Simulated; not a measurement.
Computed with DFT PBE, scalar-relativistic, plane waves, PAW. Cutoff 420 eV, Γ-centred meshes of about 0.25 Å⁻¹ or finer for metals and 0.3 Å⁻¹ for insulators (2π included), Gaussian smearing. No spin polarisation.

Structures of Al2W3, relaxed with PBE:

A. Space group I4/mmm (No. 139), tetragonal, a = 3.308 Å, c = 14.224 Å. Al has 9 W at 2.71–2.84 Å, 1 Al at 2.75 Å and 4 Al at 3.31 Å; around W on a site of symmetry 4mm lie 4 W at 2.69 Å, 5 Al at 2.79–2.84 Å, 1 W at 2.89 Å and 4 W at 3.31 Å; W on a site of symmetry 4/mmm has 8 Al at 2.71 Å, 2 W at 2.89 Å and 4 W at 3.31 Å.

B. Space group R-3m (No. 166), trigonal, a = 4.462 Å, c = 13.684 Å. Al has 7 W at 2.72–2.82 Å, 1 Al at 2.82 Å, 3 W at 3.11 Å and 3 Al at 3.11 Å; W on a site of symmetry 3m is surrounded by 4 W at 2.61–2.66 Å, 4 Al at 2.79–2.82 Å, 3 Al at 3.11 Å and 3 W at 3.23 Å; W on a site of symmetry -3m is surrounded by 2 W at 2.61 Å, 6 Al at 2.72 Å and 6 W at 3.23 Å.

C. Space group I4/mmm (No. 139), tetragonal, a = 3.217 Å, c = 15.128 Å. Al has 4 Al at 2.73 Å, 4 W at 2.73 Å, 2 W at 3.00–3.03 Å and 4 Al at 3.22 Å; W on a site of symmetry 4/mmm is surrounded by 8 W at 2.74 Å, 2 Al at 3.03 Å and 4 W at 3.22 Å; W on a site of symmetry 4mm is surrounded by 4 Al at 2.73 Å, 4 W at 2.74 Å, 1 Al at 3.00 Å and 5 W at 3.06–3.22 Å.

With PBE the energies per atom relative to A are: B −70 meV, C −106 meV.

Question: What do the differences become with r2SCAN (500 eV) at these PBE geometries?

Answer: The order stays C < B < A.

```
cell   group  coarse PBE screen (meV/atom, to 10)  PBE, fine mesh (meV/atom)  r2SCAN at the PBE cell (meV/atom)  r2SCAN pressure (GPa)  gap PBE (eV)  gap r2SCAN (eV)
   A  I4/mmm                                    0                          0                                  0                   -3.7          0.00             0.00
   B    R-3m                                  -70                        -70                                -82                   -3.7          0.00             0.00
   C  I4/mmm                                 -110                       -106                               -118                   -3.8          0.00             0.00
```

Energies count from A, gaps are read on the mesh, and pressure is positive in compression.

Spin–orbit coupling, which can matter for W, is left out. With atoms moved at random, C came back. A and B had no clear such test and can be saddle points.

Wall-clock times, where recorded: r2SCAN single point (3 runs, 5 atoms), 61 to 64 s each on one thread; PBE cell relaxation (3 runs, 5 atoms), 99 s to 2.3 min each on one thread; PBE phonon run, 11 min on 3 threads. They ran on Intel Xeon Platinum 8259CL (Skylake/Cascade Lake). Launch command of the longest: `dft run input.yaml --threads 3 --pin off --max-ram 7680MiB --backend cpu --events-out ev --progress --plain --runs-dir out`. The times give a sense of scale, and aren't a controlled comparison. The hosts were shared, so the times are rough. The program was a development build.
